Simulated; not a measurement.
All numbers below come from an electronic-structure code, DFT PBE, scalar-relativistic, plane waves, PAW, and for the lanthanide a 4f-in-core norm-conserving potential. All cells share a 690 eV cutoff and Γ-centred k meshes spaced about 0.3 Å⁻¹ or finer (0.25 for metals, 2π included). No spin polarisation.

These are static total energies at zero pressure.

Two forms of K3TmBi were relaxed alike.

A.

```xyz
5
Lattice="3.5310 -6.6463 0.0000 3.5310 6.6463 0.0000 0.0000 0.0000 5.9928" Properties=species:S:1:pos:R:3 pbc="T T T"
K     3.5310    2.5828    0.0000
K     3.5310   -2.5828    0.0000
K     3.5310    0.0000    2.9964
Tm    0.0000    0.0000    0.0000
Bi    0.0000    0.0000    2.9964
```

B.

```xyz
5
Lattice="7.7292 0.0000 0.0000 -3.8646 6.6937 0.0000 0.0000 0.0000 5.8306" Properties=species:S:1:pos:R:3 pbc="T T T"
K     3.8646    0.0000    2.9153
K    -1.9323    3.3468    2.9153
K     1.9323    3.3468    2.9153
Tm    0.0000    0.0000    0.0000
Bi    0.0000    0.0000    2.9153
```

**Question.** Which form is favoured at zero pressure, and by what margin per atom?

**Answer.** A is lower, by 13 meV/atom. A has space group Cmmm (No. 65), 56.3 Å³/atom and no gap on its mesh; B has space group P6/mmm (No. 191), 60.3 Å³/atom and no gap. Counting all near atoms (those within 1.25 times the shortest distance at each site; a plus sign parts nearer from farther groups; a slash parts the counts of unlike sites), A has K 2+4/7, Tm 2, Bi 2+2 and B has K 6, Tm 2, Bi 2. The denser one is the lower, and pressure would at first widen the difference. Even the lower one lies +0.12 eV/atom against the reference forms of the elements (uncorrected), so neither is stable at this level. In A, K on a site of symmetry m2m is surrounded by 4 K at 3.83–3.96 Å, 1 Tm at 4.06 Å and 2 Tm at 4.37 Å; around Tm lie 2 Bi at 3.00 Å, 2 K at 4.06 Å, 4 K at 4.37 Å and 4 K at 4.63 Å; Bi has 2 Tm at 3.00 Å and 2 K at 3.53 Å; 1 more site not described. In B, around K lie 4 K at 3.86 Å and 2 Bi at 3.86 Å; around Tm lie 2 Bi at 2.92 Å; Bi has 2 Tm at 2.92 Å and 6 K at 3.86 Å. Both come from trial cells of a structure search, whose lowest cell (P4/mmm, 57.9 Å³/atom) lies 122 meV/atom below the lower of the two.

The k mesh leaves some 4 meV/atom of noise in the energy of each metallic cell. Spin–orbit coupling, which can matter for Bi, is left out. Cells relaxed within their symmetry can be saddle points. Some types were kept out of the candidates beforehand, so the set may lack a known form.

The lanthanide is trivalent by construction, without f bands, f moments or other valences.

Timing: 3 of the runs behind this (PBE cell relaxation; inputs of 5 atoms) took 2.4 to 7.5 min of wall time each, on one thread of Arm Neoverse V1. Launch command: `dft run input.yaml --threads 1 --pin off --max-ram 2816MiB --backend cpu --events-out ev --progress --plain --runs-dir out`. The hosts were shared with other jobs. The program was a development build.
